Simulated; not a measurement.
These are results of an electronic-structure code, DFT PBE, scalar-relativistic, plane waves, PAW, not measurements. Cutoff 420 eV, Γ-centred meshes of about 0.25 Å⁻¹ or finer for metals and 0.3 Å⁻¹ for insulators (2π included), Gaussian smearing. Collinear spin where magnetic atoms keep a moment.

These relaxed cells of MoIr3 both derive from the fcc lattice, more or less distorted, and differ in how Mo and Ir are arranged on its sites.

Cell 1. (no moments)

```
CELL_PARAMETERS angstrom
3.88663 0.00000 0.00000
0.00000 3.88663 0.00000
0.00000 0.00000 3.88663
ATOMIC_POSITIONS crystal
Mo 0.50000 0.50000 0.50000
Ir 0.00000 0.50000 0.00000
Ir 0.00000 0.00000 0.50000
Ir 0.50000 0.00000 0.00000
```

Cell 2. (no moments)

```
CELL_PARAMETERS angstrom
-1.94745 1.94745 3.87943
1.94745 -1.94745 3.87943
1.94745 1.94745 -3.87943
ATOMIC_POSITIONS crystal
Mo 0.00000 0.00000 0.00000
Ir 0.50000 0.50000 0.00000
Ir 0.25000 0.75000 0.50000
Ir 0.75000 0.25000 0.50000
```

Task: Which ordering is lower in energy, and by how much?

Result: Cell 1 (Pm-3m) is lower; cell 2 (I4/mmm) lies 40 meV/atom higher. Cell 1, 14.7 Å³/atom, no gap on its mesh: Mo has 12 Ir at 2.75 Å; Ir is surrounded by 4 Mo at 2.75 Å and 8 Ir at 2.75 Å. Cell 2, 14.7 Å³/atom, no gap on its mesh: Mo has 12 Ir at 2.75 Å; Ir on a site of symmetry 4/mmm has 8 Ir at 2.75 Å and 4 Mo at 2.75 Å; Ir on a site of symmetry -4m2 is surrounded by 4 Mo at 2.75 Å and 8 Ir at 2.75 Å. Another cell of the search lies lower still, by 68 meV/atom.

These runs have no spin–orbit coupling, which can matter for Ir. Trial moments fell under 0.15 μB along the way in Pm-3m and I4/mmm; another start might hold them. With atoms moved at random, cell 1 came back. Cell 2 had no clear such test and can be a saddle point. Other orderings may lie lower.

Wall times, where recorded: PBE single point (2 runs, 4 atoms), 3.6 to 10 s each; PBE cell relaxation (3 runs, 4 to 8 atoms), 23 to 51 s each. They ran on one thread of Intel Xeon Platinum 8488C (Sapphire Rapids). Launch command: `dft run input.yaml --threads 1 --pin off --max-ram 2560MiB --backend cpu --events-out ev --progress --plain --runs-dir out`. Each time covers all that its run computed. The hosts were shared with other jobs. The program was a development build.
